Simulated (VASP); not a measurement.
Be3ZnTe4:

```xyz
8
Lattice="5.8001 0.0000 0.0000 0.0000 5.8001 0.0000 0.0000 0.0000 5.8001" Properties=species:S:1:pos:R:3 pbc="T T T"
Be    2.9000    0.0000    0.0000
Be    0.0000    2.9000    0.0000
Be    0.0000    0.0000    2.9000
Zn    0.0000    0.0000    0.0000
Te    1.4071    1.4071    1.4071
Te    1.4071    4.3930    4.3930
Te    4.3930    4.3930    1.4071
Te    4.3930    1.4071    4.3930
```

The cell was built by a generator and needn't be a form met in nature.

```yaml
Program: VASP 6.6.1
Task: relaxation of cell and atoms
Functional: PBE
Potentials_or_basis: VASP PAW PBE potentials, release 64 (Be, Zn, Te)
Cutoff: 520 eV
k_mesh: 3 × 3 × 3
Occupations: gaussian, width 0.15 eV
Spin: no spin polarisation
```

At the start: pressure 5.5 GPa; volume 24.39 Å³/atom.

Task: How do energy, volume and symmetry change on relaxing?

Result: Over 11 steps the energy falls by 118.0 meV/atom and the volume is 23.93 Å³/atom (-1.9 %); space group P-43m (No. 215, to 0.05 Å).

Step by step:
| step | energy change (eV) | largest force (eV/Å) | pressure (GPa) | volume (Å³) |
| --- | --- | --- | --- | --- |
| 1 | 0.0000 | 2.5889 | 5.50 | 195.12 |
| 2 | -0.5700 | 0.1729 | -4.13 | 219.72 |
| 3 | -0.6914 | 0.4958 | -1.72 | 211.85 |
| 4 | -0.6915 | 0.5289 | -1.69 | 211.51 |
| 5 | -0.8076 | 0.4365 | -1.22 | 205.29 |
| 6 | -0.9324 | 0.1133 | 0.86 | 187.38 |
| 7 | -0.9378 | 0.1624 | 0.83 | 189.62 |
| 8 | -0.9355 | 0.2151 | 0.18 | 192.13 |
| 9 | -0.9380 | 0.1786 | 0.53 | 190.32 |
| 10 | -0.9414 | 0.1118 | -0.39 | 192.15 |
| 11 | -0.9440 | 0.0038 | -0.04 | 191.42 |

Final structure:
```cif
data_structure
_symmetry_space_group_name_H-M 'P 1'
_symmetry_Int_Tables_number 1
_cell_length_a 5.7632
_cell_length_b 5.7632
_cell_length_c 5.7632
_cell_angle_alpha 90.000
_cell_angle_beta 90.000
_cell_angle_gamma 90.000
_cell_volume 191.42
loop_
_atom_site_label
_atom_site_type_symbol
_atom_site_fract_x
_atom_site_fract_y
_atom_site_fract_z
_atom_site_occupancy
Be1 Be 0.50000 0.00000 0.00000 1
Be2 Be 0.00000 0.50000 0.00000 1
Be3 Be 0.00000 0.00000 0.50000 1
Zn1 Zn 0.00000 0.00000 0.00000 1
Te1 Te 0.26322 0.26322 0.26322 1
Te2 Te 0.26322 0.73678 0.73678 1
Te3 Te 0.73678 0.73678 0.26322 1
Te4 Te 0.73678 0.26322 0.73678 1
```

Time and hardware: the PBE cell relaxation behind this (8 atoms in its input) took 26 s (wall time) on 4 MPI ranks of AMD EPYC 9R14 (Zen 4). Launch command: `mpirun -np 4 vasp_std > vasp.out`. The host was shared, so the time is rough.
